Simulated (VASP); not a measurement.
Crystal: GeSe2.

```
Ge Se
1.0
     3.85000    0.00000    0.00000
     0.00000    3.85000    0.00000
     0.00000    0.00000   11.50000
Ge Se
2 4
Direct
  0.50000 0.50000 0.50000
  0.00000 0.00000 0.00000
  0.50000 0.00000 0.38200
  0.00000 0.50000 0.61800
  0.50000 0.00000 0.88200
  0.00000 0.50000 0.11800
```

The cell was built by a generator and needn't be a form met in nature.

* Program: VASP 6.6.1
* Task: relaxation of cell and atoms
* Functional: PBE
* Potentials or basis: VASP PAW PBE potentials, release 64 (Ge_d, Se)
* Cutoff: 520 eV
* k mesh: 4 × 4 × 2
* Occupations: gaussian, width 0.15 eV
* Spin: no spin polarisation

At the start: pressure 3.7 GPa; volume 28.41 Å³/atom.

How do energy, volume and symmetry change on relaxing?

Over 9 steps the energy falls by 86.4 meV/atom and the volume is 28.76 Å³/atom (+1.2 %); space group P4_2/nmc (No. 137, to 0.05 Å).

The path:
| step | energy change (eV) | largest force (eV/Å) | pressure (GPa) | volume (Å³) |
| --- | --- | --- | --- | --- |
| 1 | 0.0000 | 1.6153 | 3.67 | 170.46 |
| 2 | -0.3505 | 0.3549 | -3.11 | 186.85 |
| 3 | -0.4064 | 0.1266 | -1.51 | 182.32 |
| 4 | -0.4980 | 0.0098 | -0.98 | 177.09 |
| 5 | -0.5146 | 0.0727 | -0.60 | 174.55 |
| 6 | -0.5157 | 0.1037 | 0.26 | 173.57 |
| 7 | -0.5154 | 0.0805 | -1.01 | 174.19 |
| 8 | -0.5157 | 0.0992 | -0.27 | 173.88 |
| 9 | -0.5182 | 0.0440 | 0.30 | 172.53 |

Final structure:
```
Ge Se
1.0
     3.75518    0.00000    0.00000
     0.00000    3.75518    0.00000
     0.00000    0.00000   12.23515
Ge Se
2 4
Direct
  0.50000 0.50000 0.50000
  0.00000 0.00000 0.00000
  0.50000 0.00000 0.37544
  0.00000 0.50000 0.62456
  0.50000 0.00000 0.87544
  0.00000 0.50000 0.12456
```

Caveat: the k mesh is coarse (spacing up to 0.41 Å⁻¹), so the values aren't converged; this functional lacks dispersion, which binds the layers, so the pressure and a relaxed spacing across them are unreliable.

Run time: the PBE cell relaxation behind this (6 atoms in its input) took 96 s of wall time on one MPI rank of Intel Xeon 6975P-C (Granite Rapids). The command was `mpirun -np 1 vasp_std > vasp.out`. The host was shared with other jobs, which can slow a run.
